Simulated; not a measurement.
Single point with PBE, no spin polarisation. Cutoff 420 eV, PAW datasets, 7×7×3 Γ-centred k mesh, gaussian filling (width 0.0168 eV).

Computed maps in the lattice plane spanned by a (left to right, 3.75 Å, 11 points from zero) and b (bottom to top, 3.75 Å, 11 points from zero), 90° apart, at height 0.000 along c. The fields are smooth PAW ones with compensation charges, not the true ones near nuclei.

Valence density. Digits on a logarithmic scale: 0 up to 0.03 e/Å³, each further digit a factor of 1.6, 9 from 1.3 e/Å³ up:
```
99865445689
88665555668
66666776666
45568998655
44579999754
44579999754
45568998655
66666776666
88665555668
99865445689
99864444689
```

The cell is HfGeTe. Which atoms lie within 0.2 Å of this plane, and where (fractions of a and b)?

Ge at (0.00, 0.00), Ge at (0.50, 0.50). The whole cell:
```
Hf Ge Te
1.0
     3.74752    0.00000    0.00000
     0.00000    3.74752    0.00000
     0.00000    0.00000    9.93553
Hf Ge Te
2 2 2
Direct
  0.00000 0.50000 0.21700
  0.50000 0.00000 0.78300
  0.00000 0.00000 0.00000
  0.50000 0.50000 0.00000
  0.00000 0.50000 0.64500
  0.50000 0.00000 0.35500
```

Origin: a known structure type with other elements, at an estimated volume, so it need not be a known compound.

Timing: the run behind this (6 atoms in its input) took 57 s of wall time on one thread (processor not recorded). The program was a development build.
